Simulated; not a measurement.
Computed with DFT PBE, scalar-relativistic, plane waves, PAW. Settings: cutoff 420 eV, Γ-centred meshes spaced at most about 0.3 Å⁻¹, and about 0.25 Å⁻¹ or finer for metals (2π included), Gaussian smearing. No spin polarisation.

These are static total energies at zero pressure.

Two relaxed structures of Tl₂H:

1.

```cif
data_structure
_symmetry_space_group_name_H-M 'P-3m1'
_symmetry_Int_Tables_number 164
_cell_length_a 3.5776
_cell_length_b 3.5776
_cell_length_c 6.3364
_cell_angle_alpha 90.000
_cell_angle_beta 90.000
_cell_angle_gamma 120.000
_cell_volume 70.24
loop_
_atom_site_label
_atom_site_type_symbol
_atom_site_symmetry_multiplicity
_atom_site_Wyckoff_symbol
_atom_site_fract_x
_atom_site_fract_y
_atom_site_fract_z
_atom_site_occupancy
Tl1 Tl 2 d 0.33333 0.66667 0.24785 1
H1 H 1 a 0.00000 0.00000 0.00000 1
```

2.

```cif
data_structure
_symmetry_space_group_name_H-M 'R-3m:H'
_symmetry_Int_Tables_number 166
_cell_length_a 3.5538
_cell_length_b 3.5538
_cell_length_c 19.3838
_cell_angle_alpha 90.000
_cell_angle_beta 90.000
_cell_angle_gamma 120.000
_cell_volume 212.01
loop_
_atom_site_label
_atom_site_type_symbol
_atom_site_symmetry_multiplicity
_atom_site_Wyckoff_symbol
_atom_site_fract_x
_atom_site_fract_y
_atom_site_fract_z
_atom_site_occupancy
Tl1 Tl 6 c 0.00000 0.00000 0.25230 1
H1 H 3 a 0.00000 0.00000 0.00000 1
```

Question: Which is lower in energy, and by how much?

Answer: They are level within the accuracy (4 meV/atom apart, with cell 1 the lower in these runs). Cell 1 has the anti-cadmium iodide type, space group P-3m1 (No. 164), 23.4 Å³/atom and no gap on its mesh; cell 2 has the anti-cadmium chloride type, space group R-3m (No. 166), 23.6 Å³/atom and no gap. Counting H atoms around Tl (those within 1.25 times the shortest such distance or 1.15 times the sum of covalent radii, 1.27 where that leaves under three; the shortest distance is added where it exceeds 1.18 times the sum of covalent radii), cell 1 and cell 2 both have Tl 3 from 2.6 Å. Even the lower one lies +0.26 eV/atom against the reference forms of the elements (uncorrected), so neither is stable at this level. Both come from invented guesses.

For metals, differences of a few meV/atom aren't resolved. Weakly bound directions are ill-defined at this level, which has no dispersion term (P-3m1, R-3m), and this can change margins and order among such cells. These runs have no spin–orbit coupling, which can matter for Tl. With hydrogen, zero-point motion can shift such differences by 10 meV/atom or more. Cells relaxed within their symmetry can be saddle points.
